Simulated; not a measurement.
## Two states of CoF$_{2}$

```
Co F
1.0
     4.83236    0.00000    0.00000
     0.00000    4.83236    0.00000
     0.00000    0.00000    3.17656
Co F
2 4
Direct
  0.00000 0.00000 0.00000
  0.50000 0.50000 0.50000
  0.30400 0.30400 0.00000
  0.69600 0.69600 0.00000
  0.80400 0.19600 0.50000
  0.19600 0.80400 0.50000
```

Level: PBE, with U_eff = 4.15 eV on Co d (all-electron-ortho-atomic projectors); 420 eV; 5×5×7 Γ-centred mesh; gaussian occupations (width 0.0128 eV); the program, fixed geometry.

State A: Co1 up, Co2 down (collinear spin). State B: Co1 up, Co2 up (collinear spin).

**Question.** Which state is lower, and how do they differ?

**Answer.** State A is lower by 5.3 meV an atom at zero smearing.

```
state  free energy (meV/atom)  largest moment in a small sphere (μB)  net moment (μB/cell)  gap on mesh (eV)  pressure (GPa)  largest force (eV/Å)
    A                     0.0                                   2.64                  0.00              4.13             0.0                  0.01
    B                     5.3                                   2.65                  6.00              3.95             0.3                  0.01
```

Origin: a known structure type with other elements, at an estimated volume, so it need not be a known compound. Caveats: gaps of Fe, Co and Ni magnets come out low on these datasets; an odd or shifted mesh can miss the band edges, so this level's true gap may be smaller.

Timing: of two timed runs behind this (inputs of 6 atoms), the shorter needed 57 s of wall time and the longer 62 s, on one thread (processor not recorded). The program was a development build.
